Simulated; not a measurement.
Computed with DFT PBE, scalar-relativistic, plane waves, PAW. All cells share a 420 eV cutoff and Γ-centred k meshes spaced at most about 0.3 Å⁻¹ (about 0.25 or finer for metals, 2π included). No spin polarisation.

These are static total energies at zero pressure.

Two forms of HfBi3O were relaxed alike.

A.

Space group Pm-3m (No. 221). a = 5.558 Å, b = 5.558 Å, c = 5.558 Å, α = 90.00°, β = 90.00°, γ = 90.00°
```json
{"atom": "Hf", "site": "1a", "symmetry": "m-3m", "x": "0.0000", "y": "0.0000", "z": "0.0000"}
{"atom": "Bi", "site": "3d", "symmetry": "4/mm.m", "x": "0.5000", "y": "0.0000", "z": "0.0000"}
{"atom": "O", "site": "1b", "symmetry": "m-3m", "x": "0.5000", "y": "0.5000", "z": "0.5000"}
```

B.

Space group Pm-3m (No. 221). a = 4.916 Å, b = 4.916 Å, c = 4.916 Å, α = 90.00°, β = 90.00°, γ = 90.00°
```json
{"atom": "Hf", "site": "1a", "symmetry": "m-3m", "x": "0.0000", "y": "0.0000", "z": "0.0000"}
{"atom": "Bi", "site": "3c", "symmetry": "4/mm.m", "x": "0.5000", "y": "0.0000", "z": "0.5000"}
{"atom": "O", "site": "1b", "symmetry": "m-3m", "x": "0.5000", "y": "0.5000", "z": "0.5000"}
```

**Question.** Which arrangement of the elements on these sites is preferred, and by what margin?

**Answer.** B is lower, by 0.83 eV/atom. The two share one framework of sites and differ in which element sits where. A has the antiperovskite type, space group Pm-3m (No. 221), 34.3 Å³/atom and no gap on its mesh; B has the antiperovskite type, space group Pm-3m (No. 221), 23.8 Å³/atom and no gap. Counting Bi or Hf atoms around O (for each partner element, those within 1.25 times its shortest distance or 1.15 times the sum of covalent radii, where it is the nearest in units of that sum or under 1.3; the shortest distance is added where it exceeds 1.18 times the sum of covalent radii), A has O 12 from 3.9 Å and B has O 6. The denser one is the lower, and pressure would at first widen the difference. Both come from invented guesses. The lowest form computed isn't among them: it has space group P6/mmm (No. 191), 29.4 Å³/atom and lies 0.59 eV/atom below the best shown.

Spin–orbit coupling, which can matter for Bi and Hf, is left out. O stands nearly free of neighbours here, and without spin polarisation the energy of such atoms comes out too high. A magnetic state wasn't ruled out in cells without spin, among them Pm-3m at 34.3 Å³/atom, Pm-3m at 23.8 Å³/atom.
